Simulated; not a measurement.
The elements of this relaxed trial crystal are hidden behind letters.

```
lattice vectors (Å)
   2.8462    0.0000    0.0000
  -1.4231    2.4649    0.0000
   0.0000    0.0000    5.3293
fractional positions
X 0.0000 0.0000 0.0000
Z 0.0000 0.0000 0.5000
```

Computed with DFT PBE, scalar-relativistic, plane waves, PAW. Settings of the last relaxation (2-atom cell): 420 eV, 24×24×12 k points, Gaussian smearing of 0.10 eV, no spin polarisation.

```
Space group                                 : P6/mmm (No. 191)
Conventional cell                           : a = 2.846 Å, c = 5.329 Å
Volume per atom                             : 18.69 Å³
Density                                     : 4.53 g/cm³
Formation energy                            : +0.07 eV/atom
Gap on the 24×24×12 mesh of the 2-atom cell : 0 eV (a metal)
```

Energies are uncorrected and count from the elements' standard states at the same level.

Task: X is a p-block element of period 3 and Z is a p-block element of period 4. Which elements are they?

Result: X = Al, Z = As, so the formula is AlAs. Density times volume gives a mean mass of 4.53 × 18.69/1.6605 = 51.0 u per atom, and this set has 51.0 u. Around Al lie 2 As at 2.66 Å and 6 Al at 2.85 Å; around As lie 2 Al at 2.66 Å and 6 As at 2.85 Å. Other sets within the hints have nearly the same mass, so mass alone doesn't settle it; this one was computed.

A structure relaxed within its symmetry needn't be a true minimum.

Wall times with 2 atoms in the input, where recorded: PBE single point, 0.42 s; PBE cell relaxation (2 runs), 7.9 to 17 s each. They ran on one thread of AMD EPYC 9R45 (Zen 5). Launch command: `dft run input.yaml --threads 1 --pin off --max-ram 2560MiB --backend cpu --events-out ev --progress --plain --runs-dir out`. This isn't a like-for-like benchmark. The hosts were shared with other jobs. The program was a development build.
